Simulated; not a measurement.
# The perfect (7,0) SiC nanotube, part 2 of 3

Aim: is the (7,0) SiC nanotube a metal or a semiconductor?

DFT PBE, plane waves, PAW; relaxation of a wire's period (the session's first sound run).

So far. Step 2 (Relaxing the period): The cell's length comes to 5.335 Å with spin left out.

### 3. Bands of the perfect wire

This step: DFT PBE, plane waves, PAW; bands of a perfect wire.

At the relaxed period the bands are computed along the axis; those that cross an energy going forward count the channels that a perfect wire would open there.

Input file input.yaml:

```yaml
crystal:
  lattice:
    - [13.708, 0.0, 0.0]
    - [0.0, 13.535, 0.0]
    - [0.0, 0.0, 5.3346356133]
  atoms:
    - { symbol: Si, position: [0.273843819, 0.610243703, 0.999475229] }
    - { symbol: Si, position: [0.273843819, 0.389756297, 0.999475229] }
    - { symbol: Si, position: [0.444170523, 0.747633069, 0.999465236] }
    - { symbol: Si, position: [0.444170523, 0.252366931, 0.999465236] }
    - { symbol: Si, position: [0.656469559, 0.698616216, 0.999455328] }
    - { symbol: Si, position: [0.656469559, 0.301383784, 0.999455328] }
    - { symbol: Si, position: [0.751035712, 0.5, 0.999467046] }
    - { symbol: C, position: [0.265887749, 0.614133601, 0.333873851] }
    - { symbol: C, position: [0.265887749, 0.385866399, 0.333873851] }
    - { symbol: C, position: [0.442203484, 0.756353088, 0.333861388] }
    - { symbol: C, position: [0.442203484, 0.243646912, 0.333861388] }
    - { symbol: C, position: [0.661958961, 0.705595051, 0.333863991] }
    - { symbol: C, position: [0.661958961, 0.294404949, 0.333863991] }
    - { symbol: C, position: [0.759894115, 0.5, 0.33387624] }
    - { symbol: Si, position: [0.248964288, 0.5, 0.499467046] }
    - { symbol: Si, position: [0.343530441, 0.698616216, 0.499455328] }
    - { symbol: Si, position: [0.343530441, 0.301383784, 0.499455328] }
    - { symbol: Si, position: [0.555829477, 0.747633069, 0.499465236] }
    - { symbol: Si, position: [0.555829477, 0.252366931, 0.499465236] }
    - { symbol: Si, position: [0.726156181, 0.610243703, 0.499475229] }
    - { symbol: Si, position: [0.726156181, 0.389756297, 0.499475229] }
    - { symbol: C, position: [0.240105885, 0.5, 0.83387624] }
    - { symbol: C, position: [0.338041039, 0.705595051, 0.833863991] }
    - { symbol: C, position: [0.338041039, 0.294404949, 0.833863991] }
    - { symbol: C, position: [0.557796516, 0.756353088, 0.833861388] }
    - { symbol: C, position: [0.557796516, 0.243646912, 0.833861388] }
    - { symbol: C, position: [0.734112251, 0.614133601, 0.833873851] }
    - { symbol: C, position: [0.734112251, 0.385866399, 0.833873851] }
kpoints:
  mp_grid: { grid: [1, 1, 15] }
  band_path: { path: ["Γ", Z], npoints: 90 }
scf:
  occupations: { method: fermi_dirac, width: 0.05 }
hamiltonian:
  xc: pbe
output:
  dos: { e_range: [-5, 4] }
  write_potential: true
  write_density: true
  volumetric_format: npy
```

Run with:

```bash
$ dft run input.yaml --threads 4 --pin off --max-ram 16384MiB --backend cpu --events-out ev --progress --plain --runs-dir out
```

Numbers of over 12 decimals in the logs are rounded to 6 here.

The program printed:

```text
[...]
Crystal: 28 atoms, lattice volume = 989.776 Å³
Basis set: ecut = 420 eV, 19281 PW (Γ)
Bands: 84, of which v1, the nominal top of the filled ones, is band 56 counted from 1 (55 counted from 0)
Symmetry: 4 space group operations
[...]
k-points: 8 of 15 (time reversal used)
[...]
SCF iter   1: F=—  HF=-12402.543444 eV  |F-HF|=—  |Δ(HF+E_count)|=         —  Δρ=2.33e-3  dr2=3.96e-2  ethr=1.77e-3  ⟨swp⟩=9.5  Hψ=4330  notcnv=0  defer=58
[...]
SCF iter   8: F=-12402.570262 eV  HF=-12402.570262 eV  |F-HF|=6.58e-9  |Δ(HF+E_count)|=   3.82e-8  Δρ=7.91e-7  dr2=1.31e-8  ethr=8.93e-11  ⟨swp⟩=18.6  Hψ=3722  notcnv=0
SCF 1 converged in 8 iterations: F = -12402.570262 eV  dr2 = 1.31e-8
[...]
NSCF: frozen V_eff on 91 k-points
WARN: The output density's exchange-correlation potential varies sharply where the density is thin. Do not read a vacuum level from v_tot or v_xc, or from such a field of the output density. On a cell that repeats whose density bears no net charge and no dipole along the vacuum's axis use v_es (v_loc + v_h of the components); under efield.dipole_correction with no amplitude use v_es + v_field, which holds any externa [...]
SCF converged after 8 iterations
Free energy (F): -12402.570262 eV
[...]
Internal energy: -12402.570259 eV  (E = F + TS)
E sigma→0 (E₀):  -12402.570260 eV
Entropy (-TS):   -0.000003 eV (-0.000 meV/atom)
Fermi energy:    -0.232947 eV
[...]
--- Band table (eV; the first three rows and the last of 8) ---
  k-point 0: bands = [... 52 lower, -0.9432, -0.9300, -0.8651, -0.8619, 0.3335, 1.0333, 1.0426, 1.7550, ... 24 higher]
  k-point 1: bands = [... 52 lower, -0.9513, -0.9385, -0.9227, -0.9191, 0.4069, 1.1116, 1.1213, 1.7893, ... 24 higher]
  k-point 2: bands = [... 52 lower, -1.0805, -1.0762, -0.9767, -0.9650, 0.5954, 1.3168, 1.3274, 1.8846, ... 24 higher]
  k-point 7: bands = [... 52 lower, -1.5226, -1.5194, -1.4020, -1.3981, 1.9873, 2.2124, 2.2627, 2.2638, ... 24 higher]
```

It took 4.2 min on 4 threads of Arm Neoverse V1, shared host; peak memory 4.8 GiB.

Reading the cycles: dr2 is the Hartree energy of the density residual (eV), the measure of convergence; HF is the Harris–Foulkes estimate of the energy, which meets the free energy F at convergence.

This step gave:

| Quantity | Value |
| --- | --- |
| band gap | 1.195 eV |

Electronic bands along the path, in eV, zero at the Fermi level; v1 is the highest filled band, c1 the lowest empty one:

| point | v4 | v3 | v2 | v1 | c1 | c2 | c3 | c4 |
| --- | --- | --- | --- | --- | --- | --- | --- | --- |
| Γ | -0.71 | -0.70 | -0.63 | -0.63 | 0.57 | 1.27 | 1.28 | 1.99 |
| halfway | -1.27 | -1.26 | -0.84 | -0.83 | 1.28 | 2.05 | 2.06 | 2.37 |
| Z | -1.23 | -1.23 | -1.23 | -1.23 | 2.36 | 2.36 | 2.49 | 2.49 |

The gap is 1.20 eV, with spin left out.

On this path the gap is direct, 1.20 eV, with the valence top at Γ and the conduction bottom at Γ.

### 4. Strain along the wire, period over the relaxed period 0.96, k-mesh 1×1×12

This step: DFT PBE, plane waves, PAW; relaxation at a fixed period.

The period is set to 0.96 times the relaxed one and the atoms relax within it: strain changes bond lengths and angles, which shifts the bands against each other. Against the first PBE run of this kind, the mesh along the wire has 12 points against 15.

The cell differs from the one that the last finished run ended in (c 5.335 → 5.121 Å).

Edit input.yaml of step 3 so:

```diff
@@ -4,3 +4,3 @@
     - [0.0, 13.535, 0.0]
-    - [0.0, 0.0, 5.3346356133]
+    - [0.0, 0.0, 5.1212501887]
   atoms:
@@ -35,3 +35,3 @@
 kpoints:
-  mp_grid: { grid: [1, 1, 15] }
+  mp_grid: { grid: [1, 1, 12] }
   band_path: { path: ["Γ", Z], npoints: 90 }
@@ -41,6 +41,6 @@
   xc: pbe
+relax:
+  max_steps: 40
+  f_tol: 0.02
 output:
-  dos: { e_range: [-5, 4] }
-  write_potential: true
-  write_density: true
-  volumetric_format: npy
+  stress: true
```

The program printed:

```text
Warning: output.stress: scf.convergence.dr2_threshold = 1e-7 eV (the SCF's general default) is looser than the 2.8e-9 eV advised for a printed stress (1e-10 eV for each atom of the cell: 28). What an SCF threshold leaves in a stress goes as its square root, and in the free energy as the threshold itself, and one threshold admits the most on a small cell: [figures from the program's tests cut] Every solve of this run  [...]
[...]
Crystal: 28 atoms, lattice volume = 950.185 Å³
Basis set: ecut = 420 eV, 18637 PW (Γ), exchange–correlation on 192×192×72 points (8 copies of the dense FFT grid, shifted against one another)
Bands: 84, of which v1, the nominal top of the filled ones, is band 56 counted from 1 (55 counted from 0)
Symmetry: 4 space group operations
[...]
k-points: 7 of 12 (time reversal used)
[...]
SCF iter   1: F=—  HF=-12401.324095 eV  |F-HF|=—  |Δ(HF+E_count)|=         —  Δρ=2.49e-3  dr2=4.06e-2  ethr=1.77e-3  ⟨swp⟩=11.7  Hψ=3932  notcnv=0  defer=48
[...]
SCF iter   6: F=-12401.355984 eV  HF=-12401.355985 eV  |F-HF|=1.39e-7  |Δ(HF+E_count)|=   7.02e-7  Δρ=6.88e-6  dr2=6.35e-7  ethr=5.86e-9  ⟨swp⟩=2.9  Hψ=1972  notcnv=0
SCF 1 converged in 6 iterations: F = -12401.355984 eV  dr2 = 6.35e-7
[...]
relax step   1: F+E_penalty+E_count = -12401.35598448 eV  Δ(F+E_penalty+E_count) = +0.000e0 eV  max|allowed force component| = 9.537e-1 eV/Å  Δτ_max = 0.0000 Å  (6 SCF iters, dr2 threshold 1.00e-5 eV, accepted)
[...]
SCF iter   5: F=-12401.581312 eV  HF=-12401.581324 eV  |F-HF|=1.21e-5  |Δ(HF+E_count)|=   2.72e-5  Δρ=4.19e-5  dr2=2.11e-5  ethr=5.08e-8  ⟨swp⟩=4.9  Hψ=2003  notcnv=0
SCF 2 converged in 5 iterations: F = -12401.581312 eV  dr2 = 2.11e-5
[...]
relax step   2: F+E_penalty+E_count = -12401.58131216 eV  Δ(F+E_penalty+E_count) = -2.253e-1 eV  max|allowed force component| = 5.704e-1 eV/Å  Δτ_max = 0.0311 Å  (5 SCF iters, dr2 threshold 5.68e-5 eV, accepted)
SCF iter   1: F=—  HF=-12401.730901 eV  |F-HF|=—  |Δ(HF+E_count)|=         —  Δρ=3.30e-3  dr2=1.58e-1  ethr=1.11e-3  ⟨swp⟩=4.6  Hψ=1319  notcnv=0  defer=141
[...]
SCF iter   6: F=-12401.683660 eV  HF=-12401.683661 eV  |F-HF|=8.33e-7  |Δ(HF+E_count)|=   2.27e-6  Δρ=1.14e-5  dr2=2.22e-6  ethr=1.82e-8  ⟨swp⟩=4.3  Hψ=1792  notcnv=0
SCF 3 converged in 6 iterations: F = -12401.683660 eV  dr2 = 2.22e-6
[...]
relax step   3: F+E_penalty+E_count = -12401.68366015 eV  Δ(F+E_penalty+E_count) = -1.023e-1 eV  max|allowed force component| = 2.774e-2 eV/Å  Δτ_max = 0.0287 Å  (6 SCF iters, dr2 threshold 2.03e-5 eV, accepted)
[...]
relax step   4: F+E_penalty+E_count = -12401.68366125 eV  Δ(F+E_penalty+E_count) = -1.100e-6 eV  max|allowed force component| = 2.771e-2 eV/Å  Δτ_max = 0.0000 Å  (4 SCF iters, accepted)
SCF iter   1: F=—  HF=-12401.684847 eV  |F-HF|=—  |Δ(HF+E_count)|=         —  Δρ=4.73e-4  dr2=3.83e-3  ethr=2.67e-5  ⟨swp⟩=2.3  Hψ=1021  notcnv=0  defer=141
[...]
SCF iter   6: F=-12401.684435 eV  HF=-12401.684435 eV  |F-HF|=1.89e-8  |Δ(HF+E_count)|=   1.48e-8  Δρ=2.21e-6  dr2=6.44e-8  ethr=8.93e-11  ⟨swp⟩=3.4  Hψ=2097  notcnv=0
SCF 5 converged in 6 iterations: F = -12401.684435 eV  dr2 = 6.44e-8
relax step   5: F+E_penalty+E_count = -12401.68443533 eV  Δ(F+E_penalty+E_count) = -7.741e-4 eV  max|allowed force component| = 3.492e-3 eV/Å  Δτ_max = 0.0043 Å  (6 SCF iters, accepted)
[...]
the band table was solved once a step of the walk had ended and its energy, with any forces and stress, was formed, with the checks that follow a solve (4259 applications of the Hamiltonian). They found nothing against the state; the energy, forces and stress were not computed again (output.eigenvalues in the input reference)
[...]
SCF converged after 6 iterations
Free energy (F): -12401.684435 eV
[...]
Internal energy: -12401.684434 eV  (E = F + TS)
E sigma→0 (E₀):  -12401.684434 eV
Entropy (-TS):   -0.000002 eV (-0.000 meV/atom)
Fermi energy:    -0.051814 eV
[...]
--- Forces (eV/Å), atoms counted from 1 ---
  atom   1  Si    -0.00305757     0.00227187    -0.00219988
  atom   2  Si    -0.00305757    -0.00227187    -0.00219988
  atom   3  Si    -0.00046615     0.00281669    -0.00222175
  atom   4  Si    -0.00046615    -0.00281669    -0.00222175
  atom   5  Si     0.00212360     0.00287561    -0.00268841
  atom   6  Si     0.00212360    -0.00287561    -0.00268841
  atom   7  Si     0.00302095     0.00000000    -0.00348494
  atom   8  C      0.00277285    -0.00176952     0.00264140
  atom   9  C      0.00277285     0.00176952     0.00264140
  atom  10  C      0.00057955    -0.00273659     0.00224733
  atom  11  C      0.00057955     0.00273659     0.00224733
  atom  12  C     -0.00166253    -0.00273100     0.00271263
  atom  13  C     -0.00166253     0.00273100     0.00271263
  atom  14  C     -0.00291693     0.00000000     0.00260066
  atom  15  Si    -0.00302095     0.00000000    -0.00348494
  atom  16  Si    -0.00212360     0.00287561    -0.00268841
  atom  17  Si    -0.00212360    -0.00287561    -0.00268841
  atom  18  Si     0.00046615     0.00281669    -0.00222175
  atom  19  Si     0.00046615    -0.00281669    -0.00222175
  atom  20  Si     0.00305757     0.00227187    -0.00219988
  atom  21  Si     0.00305757    -0.00227187    -0.00219988
  atom  22  C      0.00291693     0.00000000     0.00260066
  atom  23  C      0.00166253    -0.00273100     0.00271263
  atom  24  C      0.00166253     0.00273100     0.00271263
  atom  25  C     -0.00057955    -0.00273659     0.00224733
  atom  26  C     -0.00057955     0.00273659     0.00224733
  atom  27  C     -0.00277285    -0.00176952     0.00264140
  atom  28  C     -0.00277285     0.00176952     0.00264140
  max |Σ_I F_I| component: 1.97e-4 eV/Å
--- Stress (GPa, compression-positive) ---
       -0.006181       0.000000       0.000000
        0.000000      -0.001779       0.000000
        0.000000       0.000000       7.154842
  P = ⅓ Tr σ = 2.3823 GPa (23.823 kbar)
--- Band table (eV; the first three rows and the last of 7) ---
  k-point 0: bands = [... 52 lower, -0.9212, -0.9062, -0.6931, -0.6893, 0.5519, 1.2924, 1.3049, 1.9003, ... 24 higher]
  k-point 1: bands = [... 52 lower, -0.9307, -0.9163, -0.7831, -0.7789, 0.6393, 1.3967, 1.4099, 1.9509, ... 24 higher]
  k-point 2: bands = [... 52 lower, -1.0228, -1.0175, -0.9626, -0.9501, 0.8537, 1.6513, 1.6665, 2.0885, ... 24 higher]
  k-point 6: bands = [... 52 lower, -1.4135, -1.4135, -1.4097, -1.4097, 2.2034, 2.2034, 2.4468, 2.4468, ... 24 higher]
--- Relaxed structure (5 steps of the walk, 5 accepted, 0 SCFs on fresh bases) ---
  F+E_penalty+E_count = -12401.68443533 eV   max|allowed force component| = 3.492e-3 eV/Å
  atoms:
    - { symbol: Si, position: [0.271186, 0.611509, 0.996067] }
    - { symbol: Si, position: [0.271186, 0.388491, 0.996067] }
    - { symbol: Si, position: [0.443522, 0.750480, 0.996063] }
    - { symbol: Si, position: [0.443522, 0.249520, 0.996063] }
    - { symbol: Si, position: [0.658290, 0.700888, 0.996048] }
    - { symbol: Si, position: [0.658290, 0.299112, 0.996048] }
    - { symbol: Si, position: [0.754013, 0.5, 0.996068] }
    - { symbol: C, position: [0.261916, 0.616052, 0.337276] }
    - { symbol: C, position: [0.261916, 0.383948, 0.337276] }
    - { symbol: C, position: [0.441231, 0.760628, 0.337272] }
    - { symbol: C, position: [0.441231, 0.239372, 0.337272] }
    - { symbol: C, position: [0.664676, 0.709017, 0.337267] }
    - { symbol: C, position: [0.664676, 0.290983, 0.337267] }
    - { symbol: C, position: [0.764346, 0.5, 0.337280] }
    - { symbol: Si, position: [0.245987, 0.5, 0.496068] }
    - { symbol: Si, position: [0.341710, 0.700888, 0.496048] }
    - { symbol: Si, position: [0.341710, 0.299112, 0.496048] }
    - { symbol: Si, position: [0.556478, 0.750480, 0.496063] }
    - { symbol: Si, position: [0.556478, 0.249520, 0.496063] }
    - { symbol: Si, position: [0.728814, 0.611509, 0.496067] }
    - { symbol: Si, position: [0.728814, 0.388491, 0.496067] }
    - { symbol: C, position: [0.235654, 0.5, 0.837280] }
    - { symbol: C, position: [0.335324, 0.709017, 0.837267] }
    - { symbol: C, position: [0.335324, 0.290983, 0.837267] }
    - { symbol: C, position: [0.558769, 0.760628, 0.837272] }
    - { symbol: C, position: [0.558769, 0.239372, 0.837272] }
    - { symbol: C, position: [0.738084, 0.616052, 0.837276] }
    - { symbol: C, position: [0.738084, 0.383948, 0.837276] }
```

It took 4.8 min on 4 threads; peak memory 4.7 GiB.

The steps of the relaxation:

| step | energy less that of the first step (eV) | largest force component (eV/Å) |
| --- | --- | --- |
| 1 | 0.0000 | 0.9537 |
| 2 | -0.2253 | 0.5704 |
| 3 | -0.3277 | 0.0277 |
| 4 | -0.3277 | 0.0277 |
| 5 | -0.3285 | 0.0035 |

Forces are held to the 4 operations that the run works with; a distortion that breaks them can't arise in this run.

The atoms that moved most (Å):

```
atom      dx      dy     dz  length
 C22  -0.061   0.000  0.017   0.063
 C14   0.061   0.000  0.017   0.063
 C28   0.054  -0.026  0.017   0.063
  C9  -0.054  -0.026  0.017   0.063
 C27   0.054   0.026  0.017   0.063
  C8  -0.054   0.026  0.017   0.063
 C24  -0.037  -0.046  0.017   0.062
 C23  -0.037   0.046  0.017   0.062
```

The relaxed structure:

```xyz
28
Lattice="13.7080 0.0000 0.0000 0.0000 13.5350 0.0000 0.0000 0.0000 5.1213" Properties=species:S:1:pos:R:3
Si    3.7174    8.2768    5.1011
Si    3.7174    5.2582    5.1011
Si    6.0798   10.1577    5.1011
Si    6.0798    3.3773    5.1011
Si    9.0238    9.4865    5.1010
Si    9.0238    4.0485    5.1010
Si   10.3360    6.7675    5.1011
C     3.5903    8.3383    1.7273
C     3.5903    5.1967    1.7273
C     6.0484   10.2951    1.7273
C     6.0484    3.2399    1.7273
C     9.1114    9.5965    1.7272
C     9.1114    3.9385    1.7272
C    10.4777    6.7675    1.7273
Si    3.3720    6.7675    2.5405
Si    4.6842    9.4865    2.5404
Si    4.6842    4.0485    2.5404
Si    7.6282   10.1577    2.5405
Si    7.6282    3.3773    2.5405
Si    9.9906    8.2768    2.5405
Si    9.9906    5.2582    2.5405
C     3.2303    6.7675    4.2879
C     4.5966    9.5965    4.2879
C     4.5966    3.9385    4.2879
C     7.6596   10.2951    4.2879
C     7.6596    3.2399    4.2879
C    10.1177    8.3383    4.2879
C    10.1177    5.1967    4.2879
```

Numbers from this step:

* band gap: 1.241 eV

The electronic bands at the labelled points (eV, zero at the Fermi level; v1 is the highest filled band, c1 the lowest empty one):

| point | v4 | v3 | v2 | v1 | c1 | c2 | c3 | c4 |
| --- | --- | --- | --- | --- | --- | --- | --- | --- |
| Γ | -0.87 | -0.85 | -0.64 | -0.64 | 0.60 | 1.34 | 1.36 | 1.95 |
| halfway | -1.30 | -1.29 | -0.97 | -0.96 | 1.19 | 2.02 | 2.04 | 2.33 |
| Z | -1.36 | -1.36 | -1.36 | -1.36 | 2.26 | 2.26 | 2.50 | 2.50 |

The gap is 1.24 eV, against 1.20 eV under PBE at the relaxed period.

### 5. Strain along the wire, period over the relaxed period 0.98, k-mesh 1×1×12

The period is set to 0.98 times the relaxed one and the atoms relax within it: strain changes bond lengths and angles, which shifts the bands against each other. Against the first PBE run of this kind, the mesh along the wire has 12 points against 15.

The cell differs from the one that the last finished run ended in (c 5.121 → 5.228 Å).

Edit input.yaml of step 4 so:

```diff
@@ -4,3 +4,3 @@
     - [0.0, 13.535, 0.0]
-    - [0.0, 0.0, 5.1212501887]
+    - [0.0, 0.0, 5.227942901]
   atoms:
```

The program printed:

```text
[...]
Crystal: 28 atoms, lattice volume = 969.981 Å³
Basis set: ecut = 420 eV, 18989 PW (Γ), exchange–correlation on 192×192×72 points (8 copies of the dense FFT grid, shifted against one another)
Bands: 84, of which v1, the nominal top of the filled ones, is band 56 counted from 1 (55 counted from 0)
Symmetry: 4 space group operations
[...]
- { symbol: Si, position: [0.727364, 0.389195, 0.497931] }
    - { symbol: C, position: [0.238076, 0.5, 0.835411] }
    - { symbol: C, position: [0.336810, 0.707118, 0.835407] }
    - { symbol: C, position: [0.336810, 0.292882, 0.835407] }
    - { symbol: C, position: [0.558236, 0.758248, 0.835404] }
    - { symbol: C, position: [0.558236, 0.241752, 0.835404] }
    - { symbol: C, position: [0.735917, 0.614992, 0.835412] }
    - { symbol: C, position: [0.735917, 0.385008, 0.835412] }
[key lines of the parts left out:]
SCF converged after 3 iterations
Free energy (F): -12402.347612 eV
Fermi energy:    -0.143385 eV
P = ⅓ Tr σ = 1.2133 GPa (12.133 kbar)
```

It took 4.6 min on 4 threads; peak memory 4.8 GiB; 18 min of CPU time.

Step by step:

| step | energy less that of the first step (eV) | largest force component (eV/Å) |
| --- | --- | --- |
| 1 | 0.0000 | 0.3874 |
| 2 | -0.0460 | 0.2324 |
| 3 | -0.0647 | 0.0135 |
| 4 | -0.0647 | 0.0135 |

Forces are held to the 4 operations that the run works with; a distortion that breaks them can't arise in this run.

The atoms that moved most (Å):

```
atom      dx      dy     dz  length
 C22  -0.028   0.000  0.008   0.029
 C14   0.028   0.000  0.008   0.029
 C28   0.025  -0.012  0.008   0.028
  C9  -0.025  -0.012  0.008   0.028
 C27   0.025   0.012  0.008   0.028
  C8  -0.025   0.012  0.008   0.028
 C24  -0.017  -0.021  0.008   0.028
 C13   0.017  -0.021  0.008   0.028
```

The relaxed structure:

```xyz
28
Lattice="13.7080 0.0000 0.0000 0.0000 13.5350 0.0000 0.0000 0.0000 5.2279" Properties=species:S:1:pos:R:3
Si    3.7373    8.2672    5.2171
Si    3.7373    5.2678    5.2171
Si    6.0848   10.1358    5.2171
Si    6.0848    3.3992    5.2171
Si    9.0101    9.4693    5.2170
Si    9.0101    4.0657    5.2170
Si   10.3137    6.7675    5.2171
C     3.6201    8.3239    1.7535
C     3.6201    5.2111    1.7535
C     6.0557   10.2629    1.7535
C     6.0557    3.2721    1.7535
C     9.0910    9.5708    1.7535
C     9.0910    3.9642    1.7535
C    10.4445    6.7675    1.7535
Si    3.3943    6.7675    2.6031
Si    4.6979    9.4693    2.6031
Si    4.6979    4.0657    2.6031
Si    7.6232   10.1358    2.6032
Si    7.6232    3.3992    2.6032
Si    9.9707    8.2672    2.6032
Si    9.9707    5.2678    2.6032
C     3.2635    6.7675    4.3675
C     4.6170    9.5708    4.3675
C     4.6170    3.9642    4.3675
C     7.6523   10.2629    4.3674
C     7.6523    3.2721    4.3674
C    10.0879    8.3239    4.3675
C    10.0879    5.2111    4.3675
```

Electronic bands along the path, in eV, zero at the Fermi level; v1 is the highest filled band, c1 the lowest empty one:

| point | v4 | v3 | v2 | v1 | c1 | c2 | c3 | c4 |
| --- | --- | --- | --- | --- | --- | --- | --- | --- |
| Γ | -0.79 | -0.78 | -0.64 | -0.64 | 0.59 | 1.31 | 1.32 | 1.98 |
| halfway | -1.29 | -1.28 | -0.91 | -0.90 | 1.25 | 2.05 | 2.07 | 2.35 |
| Z | -1.30 | -1.30 | -1.29 | -1.29 | 2.32 | 2.32 | 2.51 | 2.51 |

The gap is 1.23 eV, against 1.20 eV under PBE at the relaxed period.

[end of part 2 of 3]

[Logs are printed without paths, hosts, clocks, repeated set-up lines and the standing remarks that a program may print on its own settings, such as how far it seeks lower states.]

[Hosts, paths, dates, database ids (printed as entryN), source tags and the programs' standing remarks are cut or masked in the printed files.]
